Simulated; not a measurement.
The calculation used an electronic-structure code, DFT PBE, scalar-relativistic, plane waves, PAW. Settings: cutoff 420 eV, Γ-centred meshes spaced at most about 0.3 Å⁻¹, and about 0.25 Å⁻¹ or finer for metals (2π included), Gaussian smearing. No spin polarisation.

Each guess is relaxed in cell and atoms at zero pressure, on a coarse mesh first where it starts far from rest and then on a converged one. The steps can't lower the symmetry of the start, but it can rise. Energies are static (0 K, no zero-point motion).

Two unrelaxed guesses for Mg₃ZnTe₄:

A.

```
Mg Zn Te
1.0
     4.16204    0.00000    0.00000
     0.00000    4.16204    0.00000
     0.00000    0.00000   11.77201
Mg Zn Te
3 1 4
Direct
  0.00000 0.00000 0.75000
  0.50000 0.50000 0.00000
  0.00000 0.00000 0.25000
  0.50000 0.50000 0.50000
  0.00000 0.00000 0.00000
  0.50000 0.50000 0.25000
  0.00000 0.00000 0.50000
  0.50000 0.50000 0.75000
```

B.

```
Mg Zn Te
1.0
     4.16603    0.00000    0.00000
    -2.08302    3.60789    0.00000
     0.00000    0.00000   13.56706
Mg Zn Te
3 1 4
Direct
  0.00000 0.00000 0.25000
  0.00000 0.00000 0.75000
  0.00000 0.00000 0.00000
  0.00000 0.00000 0.50000
  0.33333 0.66667 0.12500
  0.33333 0.66667 0.62500
  0.66667 0.33333 0.37500
  0.66667 0.33333 0.87500
```

Problem. Which guess leads to the lower structure, and by how much?

Solution. B ends lower, by 15 meV/atom. A: P4/mmm at 25.5 Å³/atom → P4/mmm at 26.1 Å³/atom; B: P-3m1 at 25.5 Å³/atom → P-3m1 at 26.1 Å³/atom. Counting Te atoms around Mg and Zn (those within 1.25 times the shortest such distance or 1.15 times the sum of covalent radii, 1.27 where that leaves under three), the end of A and the end of B both have Mg 6, Zn 6. End of A. Conventional cell: a = 4.187 Å, c = 11.904 Å. Mg on a site of symmetry 4mm is surrounded by 6 Te at 2.96–2.99 Å; Zn has 6 Te at 2.93–2.96 Å; around Te on a site of symmetry 4mm lie 1 Zn at 2.93 Å and 5 Mg at 2.96–3.02 Å; 3 more sites not described. End of B. Conventional cell: a = 4.209 Å, c = 13.606 Å. Around Mg on a site of symmetry 3m lie 6 Te at 2.98–2.99 Å, 1 Zn at 3.35 Å and 1 Mg at 3.46 Å; Zn has 6 Te at 2.92 Å and 2 Mg at 3.35 Å; around Te on its first site lie 6 Mg at 2.98 Å; 2 more sites not described.

Ends held by symmetry can be saddle points. Neither end is the lowest form computed: that has Mg and Zn ordered on zinc blende sites, space group P-4m2 (No. 115) and lies 116 meV/atom below the better end. The k mesh leaves some 4 meV/atom of noise in the energy of each metallic cell. Spin–orbit coupling, which can matter for Te, is left out. Some candidate types were left out of the draw beforehand, so a known form may be missing.
